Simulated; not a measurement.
Molecular dynamics on a 2×2×2 supercell (16 atoms) of HgS (rocksalt), relaxed with r2SCAN. Forces come from PBE: Langevin thermostat and barostat (NPT), 100 K, steps of 1 fs. Computed, non-magnetic; the trajectory is short and the cell small, so nothing here is a converged average. The structure comes from a prototype and may be hypothetical.

```yaml
crystal:
  lattice:
    - [0.0, 5.5146421859, 5.5146421859]
    - [5.5146421859, 0.0, 5.5146421859]
    - [5.5146421859, 5.5146421859, 0.0]
  atoms:
    - { symbol: Hg, position: [0.0, 0.0, 0.0] }
    - { symbol: S, position: [0.25, 0.25, 0.25] }
    - { symbol: Hg, position: [0.0, 0.0, 0.5] }
    - { symbol: S, position: [0.25, 0.25, 0.75] }
    - { symbol: Hg, position: [0.0, 0.5, 0.0] }
    - { symbol: S, position: [0.25, 0.75, 0.25] }
    - { symbol: Hg, position: [0.0, 0.5, 0.5] }
    - { symbol: S, position: [0.25, 0.75, 0.75] }
    - { symbol: Hg, position: [0.5, 0.0, 0.0] }
    - { symbol: S, position: [0.75, 0.25, 0.25] }
    - { symbol: Hg, position: [0.5, 0.0, 0.5] }
    - { symbol: S, position: [0.75, 0.25, 0.75] }
    - { symbol: Hg, position: [0.5, 0.5, 0.0] }
    - { symbol: S, position: [0.75, 0.75, 0.25] }
    - { symbol: Hg, position: [0.5, 0.5, 0.5] }
    - { symbol: S, position: [0.75, 0.75, 0.75] }
kpoints:
  mp_grid: { grid: [2, 2, 2] }
hamiltonian:
  xc: pbe
scf:
  occupations: { method: fermi_dirac, width: 0.02 }
md:
  ensemble: npt_langevin
  temperature: 100
  timestep: 1.0
  n_steps: 40
  initial_velocities: maxwell_boltzmann
  seed: 7685
```

Run as `dft run input.yaml --threads 4 --pin off --max-ram 3686MiB --backend cpu --events-out ev --progress --plain --runs-dir out`. Wall time 3.7 min on 4 threads of Intel(R) Xeon(R) Processor @ 2.70GHz, on a shared host, load about 0.8 per core; peak host memory 1.5 GiB.

| step | t (fs) | T (K) | free energy F from step 0 (meV/atom) | kinetic energy (meV/atom) | pressure (GPa) | volume (Å³/atom) | largest force (eV/Å) |
| --- | --- | --- | --- | --- | --- | --- | --- |
| 0 | 0 | 94 | 0.0 | 12.1 | 2.70 | 20.96 | 0.00 |
| 1 | 1 | 94 | -0.1 | 12.2 | 2.68 | 20.97 | 0.02 |
| 2 | 2 | 103 | -0.3 | 13.4 | 2.62 | 20.99 | 0.04 |
| 3 | 3 | 105 | -0.7 | 13.6 | 2.53 | 21.01 | 0.06 |
| 4 | 4 | 102 | -1.1 | 13.1 | 2.41 | 21.04 | 0.08 |
| 5 | 5 | 101 | -1.6 | 13.1 | 2.27 | 21.08 | 0.10 |
| 6 | 6 | 97 | -2.2 | 12.5 | 2.09 | 21.13 | 0.11 |
| 7 | 7 | 97 | -2.8 | 12.6 | 1.88 | 21.19 | 0.13 |
| 8 | 8 | 95 | -3.5 | 12.3 | 1.63 | 21.26 | 0.15 |
| 9 | 9 | 97 | -4.1 | 12.6 | 1.36 | 21.34 | 0.16 |
| 10 | 10 | 95 | -4.6 | 12.3 | 1.07 | 21.43 | 0.18 |
| 11 | 11 | 93 | -5.0 | 12.0 | 0.77 | 21.52 | 0.19 |
| 12 | 12 | 94 | -5.2 | 12.1 | 0.46 | 21.62 | 0.20 |
| 13 | 13 | 86 | -5.3 | 11.1 | 0.15 | 21.72 | 0.21 |
| 14 | 14 | 87 | -5.2 | 11.3 | -0.14 | 21.82 | 0.22 |
| 15 | 15 | 81 | -4.9 | 10.5 | -0.42 | 21.91 | 0.23 |
| 16 | 16 | 81 | -4.4 | 10.4 | -0.69 | 22.01 | 0.24 |
| 17 | 17 | 81 | -3.8 | 10.5 | -0.94 | 22.10 | 0.26 |
| 18 | 18 | 81 | -3.1 | 10.5 | -1.18 | 22.19 | 0.27 |
| 19 | 19 | 80 | -2.3 | 10.4 | -1.39 | 22.27 | 0.28 |
| 20 | 20 | 74 | -1.6 | 9.5 | -1.57 | 22.34 | 0.29 |
| 21 | 21 | 76 | -0.8 | 9.8 | -1.73 | 22.41 | 0.30 |
| 22 | 22 | 78 | -0.1 | 10.1 | -1.87 | 22.46 | 0.31 |
| 23 | 23 | 76 | 0.6 | 9.8 | -1.98 | 22.51 | 0.32 |
| 24 | 24 | 82 | 1.2 | 10.6 | -2.07 | 22.55 | 0.34 |
| 25 | 25 | 80 | 1.7 | 10.3 | -2.15 | 22.59 | 0.35 |
| 26 | 26 | 72 | 2.0 | 9.3 | -2.19 | 22.61 | 0.36 |
| 27 | 27 | 77 | 2.2 | 9.9 | -2.20 | 22.62 | 0.37 |
| 28 | 28 | 70 | 2.2 | 9.0 | -2.20 | 22.62 | 0.38 |
| 29 | 29 | 68 | 2.1 | 8.8 | -2.18 | 22.61 | 0.39 |
| 30 | 30 | 69 | 1.9 | 8.9 | -2.12 | 22.59 | 0.40 |
| 31 | 31 | 68 | 1.5 | 8.8 | -2.04 | 22.56 | 0.41 |
| 32 | 32 | 72 | 0.9 | 9.2 | -1.93 | 22.52 | 0.42 |
| 33 | 33 | 71 | 0.2 | 9.2 | -1.79 | 22.47 | 0.43 |
| 34 | 34 | 68 | -0.5 | 8.8 | -1.64 | 22.42 | 0.44 |
| 35 | 35 | 71 | -1.2 | 9.2 | -1.47 | 22.35 | 0.45 |
| 36 | 36 | 81 | -1.9 | 10.5 | -1.27 | 22.28 | 0.45 |
| 37 | 37 | 84 | -2.6 | 10.9 | -1.06 | 22.21 | 0.46 |
| 38 | 38 | 86 | -3.2 | 11.1 | -0.85 | 22.14 | 0.47 |
| 39 | 39 | 88 | -3.8 | 11.3 | -0.63 | 22.06 | 0.47 |
| 40 | 40 | 91 | -4.2 | 11.8 | -0.41 | 21.99 | 0.48 |

The temperature starts at 94 K, is lowest at step 31 (68 K, 31 fs) and ends at 91 K.

Positions (Å) and forces (eV/Å) at step 40:
```
cell (Å): 0.000 5.603 5.603; 5.603 0.000 5.603; 5.603 5.603 0.000
Hg   0.009   0.012   0.025    -0.140  -0.093  -0.072
S    2.709   2.755   2.786     0.091  -0.069  -0.126
Hg   2.801   2.789   0.014     0.085   0.064   0.014
S    5.629   5.516   2.747     0.024  -0.133  -0.063
Hg   2.793  -0.011   2.774    -0.025   0.038   0.086
S    5.616   2.771   5.632    -0.472   0.016  -0.078
Hg   5.609   2.822   2.809    -0.047  -0.100  -0.042
S    8.260   5.563   5.650     0.268   0.018   0.336
Hg   0.019   2.816   2.767    -0.110  -0.032   0.151
S    2.769   5.613   5.484     0.433  -0.014  -0.050
Hg   2.772   5.633   2.803     0.019  -0.072  -0.144
S    5.697   8.380   5.588    -0.189   0.062   0.027
Hg   2.786   2.804   5.608     0.113  -0.067  -0.004
S    5.523   5.638   8.446    -0.158   0.276   0.113
Hg   5.592   5.593   5.627    -0.120   0.045  -0.065
S    8.451   8.428   8.467     0.228   0.060  -0.083
```
